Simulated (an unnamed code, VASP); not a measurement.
# Si5H2C5: VASP beside the unnamed code, part 2 of 2

Wanted: the spread between two codes on one cell, functional and k mesh. Of the first pair: The structure shown is the start of the unnamed-code relaxation below; VASP solves that cell, so the two are compared at the walk's first step.

VASP 6.6.1 and the unnamed code.

So far. Step 3 (VASP: single point, PBE, start cell, pair 1): The run ends at a pressure of 0.24 GPa, with forces up to 1.1 eV/Å.

## (6) VASP: single point, PBE, relaxed atoms in a fixed cell, pair 2

Level of this step: PBE; plane waves and PAW (C, Si, H) (VASP).

The same cell, functional, mesh and smearing now go to VASP, with its own data sets.

Input file INCAR:

```
SYSTEM = Si5H2C5
PREC = Accurate
ENCUT = 520
EDIFF = 1E-06
NELM = 120
ISMEAR = 0
SIGMA = 0.03
LREAL = .FALSE.
ALGO = Normal
GGA = PE
NBANDS = 33
LORBIT = 11
LWAVE = .FALSE.
LCHARG = .FALSE.
ISIF = 2
LDIPOL = .TRUE.
IDIPOL = 3
DIPOL = 0.5 0.5 0.278
LVHAR = .TRUE.
LASPH = .TRUE.
GGA_COMPAT = .FALSE.
EFERMI = MIDGAP
NELMDL = -8
KPAR = 4
```

Input file POSCAR:

```
Si5H2C5
1.0
    3.0968442775      0.0000000000      0.0000000000
   -1.5484221388      2.6819458159      0.0000000000
    0.0000000000      0.0000000000     50.4039925727
C Si H
5 5 2
Direct
    0.0000000000      0.0000000000      0.1709961046
    0.3333333333      0.6666666667      0.2210980442
    0.6666666667      0.3333333333      0.2712629012
    0.0000000000      0.0000000000      0.3214340844
    0.3333333333      0.6666666667      0.3716076838
    0.3333333333      0.6666666667      0.1835372469
    0.6666666667      0.3333333333      0.2336435610
    0.0000000000      0.0000000000      0.2838094297
    0.3333333333      0.6666666667      0.3339739150
    0.6666666667      0.3333333333      0.3838882399
    0.0000000000      0.0000000000      0.1491242942
    0.6666666667      0.3333333333      0.4136538601
```

Input file KPOINTS:

```
Automatic mesh
0
Gamma
10 10 1
0 0 0
```

The projector-augmented-wave data sets are C, Si and H (PBE family, release 64).

Command:

```console
> mpirun -np 4 vasp_std
```

Numbers of over 12 decimals in the logs are rounded to 6 here.

The log of the run:

```text
[banner, memory and clock lines left out]
running    4 mpi-ranks, on    1 nodes
[...]
LDA part: xc-table for (Slater+PW92), standard interpolation
|                                                                             |
|           W    W    AA    RRRRR   N    N  II  N    N   GGGG   !!!           |
|           W    W   A  A   R    R  NN   N  II  NN   N  G    G  !!!           |
|           W    W  A    A  R    R  N N  N  II  N N  N  G       !!!           |
|           W WW W  AAAAAA  RRRRR   N  N N  II  N  N N  G  GGG   !            |
|           WW  WW  A    A  R   R   N   NN  II  N   NN  G    G                |
|           W    W  A    A  R    R  N    N  II  N    N   GGGG   !!!           |
|                                                                             |
|     One of the lattice vectors is very long (>50 A), but AMIN is rather     |
|     large. This can spoil convergence since charge sloshing might occur     |
|     along the long lattice vector. If problems with convergence are         |
|     observed, try to decrease AMIN to a smaller value (e.g. 0.01).          |
|     Note: This warning only applies if the self-consistency cycle is        |
|     used.                                                                   |
|                                                                             |

 POSCAR, INCAR and KPOINTS ok, starting setup
[...]
entering main loop
       N       E                     dE             d eps       ncg     rms          rms(c)
DAV:   1     0.293647528538E+03    0.29365E+03   -0.15267E+04   948   0.960E+02
DAV:   2    -0.476707565748E+02   -0.34132E+03   -0.32107E+03  1338   0.214E+02
DAV:   3    -0.899737060060E+02   -0.42303E+02   -0.41853E+02  1195   0.763E+01
DAV:   4    -0.920471493467E+02   -0.20734E+01   -0.20673E+01  1296   0.197E+01
[...]
DAV:  27    -0.821480605088E+02   -0.45151E-05   -0.10346E-07   852   0.760E-04    0.169E-04
DAV:  28    -0.821480624303E+02   -0.19215E-05   -0.21886E-08   877   0.435E-04    0.103E-04
DAV:  29    -0.821480634212E+02   -0.99095E-06   -0.50305E-09   795   0.262E-04
   1 F= -.82148063E+02 E0= -.82148063E+02  d E =0.000000E+00
```

From OUTCAR (step 6):

```text
  Total        0.3568712      0.3568712     -0.4463735     -0.0000000      0.0000000     -0.0000000
  in kB        1.3658021      1.3658021     -1.7083416     -0.0000000      0.0000000     -0.0000000
  external PRESSURE =       0.3410876 kB  Pullay stress =       0.0000000 kB

 POSITION                                       TOTAL-FORCE (eV/Angst)
 -----------------------------------------------------------------------------------
      0.00000      0.00000      8.61889         0.000000     -0.000000      0.710006
     -0.00000      1.78796     11.14422        -0.000000      0.000000     -0.002822
      1.54842      0.89398     13.67273         0.000000     -0.000000     -0.000109
      0.00000      0.00000     16.20156         0.000000      0.000000      0.000027
     -0.00000      1.78796     18.73051         0.000000     -0.000000      0.000611
     -0.00000      1.78796      9.25101         0.000000     -0.000000     -0.659102
      1.54842      0.89398     11.77657         0.000000      0.000000     -0.000285
      0.00000      0.00000     14.30513        -0.000000      0.000000     -0.000037
     -0.00000      1.78796     16.83362         0.000000      0.000000     -0.000050
      1.54842      0.89398     19.34950        -0.000000      0.000000      0.011527
      0.00000      0.00000      7.51646         0.000000      0.000000     -0.048307
      1.54842      0.89398     20.84981        -0.000000      0.000000     -0.011459
 -----------------------------------------------------------------------------------
    total drift:                               -0.000000      0.000000     -0.000337

  FREE ENERGIE OF THE ION-ELECTRON SYSTEM (eV)
  ---------------------------------------------------
  free  energy   TOTEN  =       -82.1480634212 eV

  energy  without entropy=      -82.1480634212  energy(sigma->0) =      -82.14806342

[... 1 part as in an earlier step ...]

[... 2 further parts left out ...]
[key lines of the parts left out:]
E-fermi :  -0.7904
```

The run ends at a pressure of 0.03 GPa, with forces up to 0.71 eV/Å.

## (7) Side by side

The two programs side by side:

```tsv
quantity	unnamed code	VASP	difference
gap on the k mesh (eV)	1.706	1.705	+0.002
```

Forces on 7 of the 12 atoms, those with the largest forces and the largest differences (eV/Å; atoms numbered as in POSCAR):

```tsv
atom	unnamed code x, y, z	VASP x, y, z
C1	0.000, 0.000, 0.687	0.000, 0.000, 0.710
C2	0.000, 0.000, 0.000	0.000, 0.000, -0.003
C5	0.000, 0.000, 0.000	0.000, 0.000, 0.001
Si6	0.000, 0.000, -0.664	0.000, 0.000, -0.659
Si10	0.000, 0.000, 0.000	0.000, 0.000, 0.012
H11	0.000, 0.000, -0.022	0.000, 0.000, -0.048
H12	0.000, 0.000, 0.000	0.000, 0.000, -0.011
```

The forces differ by 6.5 meV/Å r.m.s., which is 4.0 % of the r.m.s. force of 0.162 eV/Å (both taken over all components). A gap on the mesh is an upper bound, since the band edges may lie between its points. Where the cell holds vacuum, a pressure given here is an average over it and none of the material.

## (8) the unnamed code: relaxation, PBE

This run makes the geometry at which the two programs are then compared. This pair takes another composition, Si5H4C6, with 15 atoms.

The structure compared here is the end of the unnamed-code relaxation.

Input file input.yaml:

```yaml
crystal:
  lattice:
    - [3.0968445432, 0.0, 0.0]
    - [-1.5484222716, 2.6819455858, 0.0]
    - [0.0, 0.0, 29.1567163102]
  atoms:
    - { symbol: C, position: [0.0, 0.0, 0.295605] }
    - { symbol: Si, position: [0.333333, 0.666667, 0.317286] }
    - { symbol: C, position: [0.333333, 0.666667, 0.382328] }
    - { symbol: Si, position: [0.666667, 0.333333, 0.404009] }
    - { symbol: C, position: [0.666667, 0.333333, 0.469052] }
    - { symbol: Si, position: [0.0, 0.0, 0.490732] }
    - { symbol: C, position: [0.0, 0.0, 0.555775] }
    - { symbol: Si, position: [0.333333, 0.666667, 0.577455] }
    - { symbol: C, position: [0.333333, 0.666667, 0.642498] }
    - { symbol: Si, position: [0.666667, 0.333333, 0.664179] }
    - { symbol: H, position: [0.0, 0.0, 0.257795] }
    - { symbol: C, position: [0.666667, 0.333333, 0.729143] }
    - { symbol: H, position: [0.051453, 0.517861, 0.742205] }
    - { symbol: H, position: [0.482137, 0.53359, 0.742205] }
    - { symbol: H, position: [0.466412, 0.948547, 0.742205] }
  periodic: [true, true, false]
kpoints:
  mp_grid: { grid: [10, 10, 1] }
hamiltonian:
  xc: pbe
  pseudopotentials: { kind: paw, paw: { folder: soft_1 } }
scf:
  occupations: { method: gaussian, width: 0.03 }
output:
  forces: true
  eigenvalues: true
relax:
  adjacent_minimum: "off"
  f_tol: 0.003
  max_steps: 120
  constraints: [{ sites: [0, 1, 10] }]
```

Command:

```console
> dft run input.yaml --threads 8 --pin off --max-ram 20480MiB --backend cpu --events-out ev --progress --plain --runs-dir out
```

The log of the run:

```text
[...]
SCF 7 converged in 7 iterations: F = -4750.522679 eV  dr2 = 4.61e-9
relax step   7: F+E_penalty+E_count = -4750.52267946 eV  Δ(F+E_penalty+E_count) = -1.385e-3 eV  max|allowed force component| = 2.176e-2 eV/Å  Δτ_max = 0.0182 Å  (7 SCF iters, dr2 threshold 4.11e-7 eV, accepted)
[...]
- { symbol: Si, position: [0.333333, 0.666667, 0.323424] }
    - { symbol: C, position: [0.333333, 0.666667, 0.359867] }
    - { symbol: Si, position: [0.666667, 0.333333, 0.371899] }
    - { symbol: H, position: [-3.5650531488969844e-17, -1.1102230246251568e-16, 0.144415] }
    - { symbol: C, position: [0.666667, 0.333333, 0.408331] }
    - { symbol: H, position: [-0.011460, 0.329732, 0.416099] }
    - { symbol: H, position: [0.670268, 0.658808, 0.416099] }
    - { symbol: H, position: [0.341192, 1.011460, 0.416099] }
[key lines of the parts left out:]
SCF converged after 7 iterations
Free energy (F): -4750.522699 eV
Fermi energy:    -3.493644 eV
```

Elapsed: 90 s, on 8 threads of Arm Neoverse N1, shared host; peak memory 1.2 GiB.

## (9) VASP: single point, PBE, relaxed atoms in a fixed cell, pair 3

The same cell, functional, mesh and smearing now go to VASP, with its own data sets.

Changes to INCAR since step 6:

```diff
@@ -1,2 +1,2 @@
-SYSTEM = Si5H2C5
+SYSTEM = Si5H4C6
 PREC = Accurate
@@ -10,3 +10,3 @@
 GGA = PE
-NBANDS = 33
+NBANDS = 39
 LORBIT = 11
@@ -17,3 +17,3 @@
 IDIPOL = 3
-DIPOL = 0.5 0.5 0.278
+DIPOL = 0.5 0.5 0.3
 LVHAR = .TRUE.
```

Input file POSCAR:

```
Si5H4C6
1.0
    3.0968442775      0.0000000000      0.0000000000
   -1.5484221388      2.6819458159      0.0000000000
    0.0000000000      0.0000000000     52.0476098956
C Si H
6 5 4
Direct
    0.0000000000      0.0000000000      0.1655959062
    0.3333333333      0.6666666667      0.2141159536
    0.6666666667      0.3333333333      0.2626967441
    0.0000000000      0.0000000000      0.3112825416
    0.3333333333      0.6666666667      0.3598672190
    0.6666666667      0.3333333333      0.4083305688
    0.3333333333      0.6666666667      0.1777414546
    0.6666666667      0.3333333333      0.2262651894
    0.0000000000      0.0000000000      0.2748464760
    0.3333333333      0.6666666667      0.3234237609
    0.6666666667      0.3333333333      0.3718994827
    0.0000000000      0.0000000000      0.1444150019
    0.9885395776      0.3297319835      0.4160993655
    0.6702680165      0.6588075941      0.4160993655
    0.3411924059      0.0114604224      0.4160993655
```

KPOINTS is that of step 6.

Command:

```console
> mpirun -np 4 vasp_std
```

The log of the run:

```text
[banner, memory and clock lines left out]
running    4 mpi-ranks, on    1 nodes
[...]
LDA part: xc-table for (Slater+PW92), standard interpolation
 [... a notice as in an earlier step ...]

 POSCAR, INCAR and KPOINTS ok, starting setup
[...]
entering main loop
       N       E                     dE             d eps       ncg     rms          rms(c)
DAV:   1     0.321584297546E+03    0.32158E+03   -0.17471E+04  1420   0.939E+02
DAV:   2    -0.609046589310E+02   -0.38249E+03   -0.35810E+03  2053   0.217E+02
DAV:   3    -0.108299917054E+03   -0.47395E+02   -0.46806E+02  1819   0.756E+01
DAV:   4    -0.110418437321E+03   -0.21185E+01   -0.21095E+01  1913   0.185E+01
[...]
DAV:  28    -0.983371274653E+02   -0.22513E-05   -0.39999E-08  1330   0.760E-04    0.144E-04
DAV:  29    -0.983371296566E+02   -0.21913E-05   -0.31395E-08  1186   0.488E-04    0.116E-04
DAV:  30    -0.983371304429E+02   -0.78636E-06   -0.79372E-09  1284   0.274E-04
   1 F= -.98337130E+02 E0= -.98337130E+02  d E =0.000000E+00
```

Hardware: 4 MPI ranks of Intel Xeon Platinum 8259CL at 2.50GHz (Skylake/Cascade Lake), shared host.

OUTCAR, selected parts (step 9):

```text
  Total        4.1216065      4.1216065     -0.4606932      0.0000002      0.0000000     -0.0000000
  in kB       15.2759050     15.2759050     -1.7074666      0.0000008      0.0000000     -0.0000000
  external PRESSURE =       9.6147811 kB  Pullay stress =       0.0000000 kB

 POSITION                                       TOTAL-FORCE (eV/Angst)
 -----------------------------------------------------------------------------------
      0.00000      0.00000      8.61887        -0.000000      0.000000      0.710852
     -0.00000      1.78796     11.14422        -0.000000     -0.000000     -0.002630
      1.54842      0.89398     13.67274        -0.000000     -0.000000      0.000020
      0.00000      0.00000     16.20151        -0.000000      0.000000     -0.000000
     -0.00000      1.78796     18.73023        -0.000000     -0.000000      0.000246
      1.54842      0.89398     21.25263        -0.000000      0.000000     -0.020920
     -0.00000      1.78796      9.25102        -0.000000      0.000000     -0.659759
      1.54842      0.89398     11.77656        -0.000000      0.000000     -0.000115
      0.00000      0.00000     14.30510        -0.000000      0.000000     -0.000114
     -0.00000      1.78796     16.83343        -0.000000      0.000000     -0.000113
      1.54842      0.89398     19.35648        -0.000000      0.000000     -0.000362
      0.00000      0.00000      7.51646        -0.000000      0.000000     -0.048470
      2.55079      0.88432     21.65698         0.019551     -0.000364      0.007122
      1.05560      1.76689     21.65698        -0.009461      0.017113      0.007122
      1.03887      0.03074     21.65698        -0.010090     -0.016750      0.007122
 -----------------------------------------------------------------------------------
    total drift:                               -0.000000     -0.000001      0.000638

  FREE ENERGIE OF THE ION-ELECTRON SYSTEM (eV)
  ---------------------------------------------------
  free  energy   TOTEN  =       -98.3371304429 eV

  energy  without entropy=      -98.3371304429  energy(sigma->0) =      -98.33713044

[... 3 further parts left out ...]
[key lines of the parts left out:]
E-fermi :  -0.2118
```

The run ends at a pressure of 0.96 GPa, with forces up to 0.71 eV/Å.

## (10) Comparison

Compared:

```tsv
quantity	unnamed code	VASP	difference
gap on the k mesh (eV)	1.708	1.706	+0.002
```

Forces on 7 of the 15 atoms, those with the largest forces and the largest differences (eV/Å; atoms numbered as in POSCAR):

```tsv
atom	unnamed code x, y, z	VASP x, y, z
C1	0.000, 0.000, 0.688	0.000, 0.000, 0.711
C6	0.000, 0.000, 0.000	0.000, 0.000, -0.021
Si7	0.000, 0.000, -0.665	0.000, 0.000, -0.660
H12	0.000, 0.000, -0.022	0.000, 0.000, -0.048
H13	0.000, 0.000, 0.000	0.020, 0.000, 0.007
H14	0.000, 0.000, 0.000	-0.009, 0.017, 0.007
H15	0.000, 0.000, 0.000	-0.010, -0.017, 0.007
```

The forces differ by 8.1 meV/Å r.m.s., which is 5.6 % of the r.m.s. force of 0.145 eV/Å (both taken over all components). A gap on the mesh is an upper bound, since the band edges may lie between its points. Where the cell holds vacuum, a pressure given here is an average over it and none of the material.

## (11) What came out

| Item | Value |
| --- | --- |
| r.m.s. force difference (single point, PBE, start cell, pair 1) | 2.5 % of the r.m.s. force |
| r.m.s. force difference (single point, PBE, relaxed atoms in a fixed cell, pair 2) | 6.5 meV/Å |
| r.m.s. force difference (single point, PBE, relaxed atoms in a fixed cell, pair 3) | 8.1 meV/Å |

In words: The r.m.s. force difference is 2.5 % of the r.m.s. force (single point, PBE, start cell, pair 1), within the 3 % picked in this series as the mark of a large difference. 1 further pair of this series is not shown here. How closely two codes agree says nothing of how well the functional describes the real material.

[Lines on the potential files, build, host, timing and source positions are cut from VASP's logs without a mark.]

[Logs are printed without paths, hosts, clocks, repeated set-up lines and the standing remarks that a program may print on its own settings, such as how far it seeks lower states.]

[Hosts, paths, dates, database ids (printed as entryN), source tags and the programs' standing remarks are cut or masked in the printed files.]

[VASP runs that did not converge can be left out without a line of their own.]
